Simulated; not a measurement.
Input

```yaml
crystal:
  lattice:
    - [2.5185716007, 0.0, 0.0]
    - [-1.2592858004, 2.1811469875, 0.0]
    - [0.0, 0.0, 4.1243903512]
  atoms:
    - { symbol: Cu, position: [0.3333333333, 0.6666666667, 0.25] }
    - { symbol: Cu, position: [0.6666666667, 0.3333333333, 0.75] }
hamiltonian:
  xc: pbesol
  pseudopotentials:
    kind: paw
    paw:
      Cu: "pseudopotentials/Cu.paw"
basis:
  ecutwfc: 420
  fft_grid_basis: typed
kpoints:
  mp_grid: { grid: [16, 16, 9], shift: [0, 0, 0] }
magnetization:
  spin_polarized: false
scf:
  occupations: { method: fermi_dirac, width: 0.1 }
  lower_state_search: "off"
output:
  stress: true
```

Output

```
Warning: the record states the generating functional pbe (its physics header spells it `PBE`), which answers neither for hamiltonian.xc's functional nor for the pbesol family's — results may be inconsistent (PPs are generated against a specific XC)
Engine: dft, x86_64-unknown-linux-gnu
Pseudopotentials: kind: paw
Pseudopotential: Cu, paw, valence charge 19, recommended cutoff 420 eV (normal) 
Functional definition: PBEsol
  exchange = pbesol_x
  correlation = pbesol_c
Crystal: 2 atoms, lattice volume = 22.657 Å³
Basis set: ecut = 420 eV, 451 PW (Γ)
Bands: 23, of which v1, the nominal top of the filled ones, is band 19 counted from 1 (18 counted from 0)
Symmetry: 24 space group operations
Space group: P63/mmc (ITA 194), of the structure as read, at distance tolerance 2.8e-5 Å
k-points: 150 of 2304
Non-local potential: Cu, projectors of the file, l = 0: 3, l = 1: 2, l = 2: 3, l = 3: 1
PAW form: soft (Blöchl's): semilocal exchange-correlation on the pseudo side does not see the compensation charge
PAW frozen core: Cu, regenerated for the run's functional, and the local potential with it (the file was generated under x = pbe(κ = 0.804, μ = 0.2195149727645171), c = pbe(β = 0.06672455060314922))
PAW one-centre angular grid: Cu, 590 points (default); XC on 64 Gauss nodes
Initial density: superposition of atomic densities (neutral atoms: chi_scale 0, normalization atom), corrected by the library's trained network
Initial wavefunctions: pseudopotential atomic-orbital guess
Functional: x = pbesol(κ = 0.804, μ = 0.12345679012345678), c = pbesol(β = 0.046)
SCF iter   1: F=—  HF=-13177.550461 eV  |F-HF|=—  |Δ(HF+E_count)|=         —  Δρ=2.20e-2  dr2=5.66e-2  ethr=1.77e-3  ⟨swp⟩=4.9  Hψ=12670  notcnv=0
SCF iter   2: F=—  HF=-13177.538507 eV  |F-HF|=—  |Δ(HF+E_count)|=   1.20e-2  Δρ=5.48e-3  dr2=3.89e-3  ethr=1.49e-4  ⟨swp⟩=2.5  Hψ=6379  notcnv=0  defer=3
SCF iter   3: F=—  HF=-13177.537748 eV  |F-HF|=—  |Δ(HF+E_count)|=   7.59e-4  Δρ=1.42e-3  dr2=2.56e-4  ethr=1.02e-5  ⟨swp⟩=1.0  Hψ=3454  notcnv=0  defer=3
SCF iter   4: F=—  HF=-13177.537656 eV  |F-HF|=—  |Δ(HF+E_count)|=   9.14e-5  Δρ=7.83e-5  dr2=4.75e-7  ethr=6.74e-7  ⟨swp⟩=2.5  Hψ=4966  notcnv=0  defer=3
SCF iter   5: F=—  HF=-13177.537654 eV  |F-HF|=—  |Δ(HF+E_count)|=   2.00e-6  Δρ=8.72e-6  dr2=4.03e-9  ethr=1.25e-9  ⟨swp⟩=2.0  Hψ=5364  notcnv=0  defer=3
SCF iter   6: F=-13177.537654 eV  HF=-13177.537654 eV  |F-HF|=1.82e-11  |Δ(HF+E_count)|=   1.02e-8  Δρ=5.67e-7  dr2=3.11e-11  ethr=1.06e-11  ⟨swp⟩=1.7  Hψ=10935  notcnv=0
SCF 1 converged in 6 iterations: F = -13177.537654 eV  dr2 = 3.11e-11
SCF converged after 6 iterations
Free energy (F): -13177.537654 eV
Harris-Foulkes:  -13177.537654 eV  (|F-HF|=1.82e-11)
Internal energy: -13177.515883 eV  (E = F + TS)
E sigma→0 (E₀):  -13177.526769 eV
Entropy (-TS):   -0.021771 eV (-10.885 meV/atom)
Fermi energy:    17.468565 eV
--- Per-component energies (eV) ---
  E_band       = -691.969013
  E_kinetic    = 601.261877
  E_local      = -7945.456865  (includes V_loc(G=0)·N_el)
  E_nonlocal   = 782.173155
  E_hartree    = 3499.358071
  E_xc         = -178.782901
  E_vxc        = -231.752303  (∫ρ·V_xc dr)
  E_paw        = -3251.629893  (= ΣΔE_a)
  E_vpaw       = -896.912171  (= ΣTr[D̂ρ^β])
  E_aug_tail   = 0.000502  (compensation charges beyond the density's cutoff)
  E_ewald      = -6684.852235
  E_core_change = 0.412404  (= ΣΔE_core)
  E_smearing   = -0.021771  (= −TS)
  E_closure    = -0.000000  (closes the sum)
  Σ components = -13177.537654   (vs F -13177.537654, Δ=0.00e0)
--- Stress (GPa, compression-positive) ---
        0.055979      -0.000000       0.000000
       -0.000000       0.055979       0.000000
        0.000000       0.000000      -0.133490
  P = ⅓ Tr σ = -0.0072 GPa (-0.072 kbar)
```

The PBEsol equation of state behind this (2 atoms in its input) took 0.95 s of wall time on 2 threads of Intel Xeon 6975P-C (Granite Rapids). The host was shared, so the time is rough. The program was a development build.
